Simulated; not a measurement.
**Relaxing an invented SnTeS₄ structure**

Computed with an electronic-structure code, DFT PBE, scalar-relativistic, plane waves, PAW. Cutoff 420 eV, Gaussian smearing, Γ-centred meshes. Cell and atoms relax first on a coarse mesh, the cell is then made exact in the group found at 0.06 to 0.08 Å, and last on a converged mesh; the steps can't lower the symmetry of their start. No spin polarisation.

The guess for SnTeS₄ was made by a generator: species swapped into a database cell of ZrTiS4 (P-3m1, No. 164), with Sn on the Zr sites and Te on the Ti sites. The dimensions are guesses.

```yaml
crystal:
  lattice:
    - [3.84671, 0.00000, 0.00000]
    - [-1.92336, 3.33135, 0.00000]
    - [0.00000, 0.00000, 13.24679]
  atoms:
    - { symbol: Sn, position: [0.00000, 0.00000, 0.50000] }
    - { symbol: Te, position: [0.00000, 0.00000, 0.00000] }
    - { symbol: S, position: [0.66667, 0.33333, 0.88976] }
    - { symbol: S, position: [0.66667, 0.33333, 0.37664] }
    - { symbol: S, position: [0.33333, 0.66667, 0.62336] }
    - { symbol: S, position: [0.33333, 0.66667, 0.11024] }
```

Energies over the elements count from the elements' standard structures at the same level, with no fitted energy shifts. The references include grey tin.

Problem. Which structure results?

Solution. The symmetry stays P-3m1 (No. 164). The volume per atom stays near 28.2 Å³. The shortest distance goes from 2.66 Å (Te–S) to 2.62 Å (Sn–S). Conventional cell: a = 3.763 Å, c = 13.778 Å. Around Sn lie 6 S at 2.62 Å; around Te lie 6 S at 2.68 Å; S on its first site has 3 Te at 2.68 Å; S on its second site is surrounded by 3 Sn at 2.62 Å.

```
CELL_PARAMETERS angstrom
3.76274 0.00000 0.00000
-1.88137 3.25862 0.00000
0.00000 0.00000 13.77825
ATOMIC_POSITIONS crystal
Sn 0.00000 0.00000 0.50000
Te 0.00000 0.00000 0.00000
S 0.66667 0.33333 0.88576
S 0.66667 0.33333 0.39420
S 0.33333 0.66667 0.60580
S 0.33333 0.66667 0.11424
```

Problem. Give its energy and gap.

Solution. The formation energy is −0.144 eV/atom. The gap on the 12×12×2 mesh of the 6-atom cell is 0.64 eV.

Whether it is stable depends on the other phases of the system, which aren't compared here.

The last run used Gaussian smearing of 0.02 eV. Weakly bound directions are ill-defined at this level, which has no dispersion term. Spin–orbit coupling, which can matter for Te, is left out. Kohn–Sham gaps at this level usually fall short of measured ones. The missing spin–orbit coupling can work the other way here. The reference forms of S and Te are held partly by dispersion forces, which this level lacks. A later test with randomly moved atoms came back to the same energy, though modes that don't fit the test's cell weren't probed.

Of two of the runs behind this (PBE cell relaxation; inputs of 6 atoms), the shorter took 15 s of wall time and the longer 1.8 min, on one thread of Intel Xeon at 2.7 GHz. Launch command: `dft run input.yaml --threads 1 --pin off --max-ram 2560MiB --backend cpu --events-out ev --progress --plain --runs-dir out`. The hosts were shared with other jobs. The program was a development build.
